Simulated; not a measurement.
# Two states of MnCl₂

```
CELL_PARAMETERS angstrom
6.09989 0.00000 0.00000
0.00000 6.09989 0.00000
0.00000 0.00000 4.00977
ATOMIC_POSITIONS crystal
Mn 0.00000 0.00000 0.00000
Mn 0.50000 0.50000 0.50000
Cl 0.30400 0.30400 0.00000
Cl 0.69600 0.69600 0.00000
Cl 0.80400 0.19600 0.50000
Cl 0.19600 0.80400 0.50000
```

Level: PBE, with U_eff = 3.67 eV on Mn d (all-electron-ortho-atomic projectors); 420 eV; 4×4×6 Γ-centred mesh; fermi-dirac occupations (width 0.0728 eV); the program, fixed geometry.

State A: Mn1 up, Mn2 down (collinear spin). State B: Mn1 up, Mn2 up (collinear spin).

Q: Compare the two self-consistent states.

A: State A is lower by 5.5 meV an atom at zero smearing.

```json
{"state": "A", "free energy (meV/atom)": "0.0", "largest moment in a small sphere (μB)": "4.55", "net moment (μB/cell)": "0.00", "gap on mesh (eV)": "3.69", "pressure (GPa)": "-2.1", "largest force (eV/Å)": "0.06"}
{"state": "B", "free energy (meV/atom)": "5.5", "largest moment in a small sphere (μB)": "4.57", "net moment (μB/cell)": "10.00", "gap on mesh (eV)": "2.90", "pressure (GPa)": "-1.8", "largest force (eV/Å)": "0.07"}
```

Origin: a known structure type with other elements, at an estimated volume, so it need not be a known compound.

Time and hardware: of two timed runs behind this (inputs of 6 atoms), the shorter took 36 s of wall time and the longer 48 s, on one thread (processor not recorded). The program was a development build.
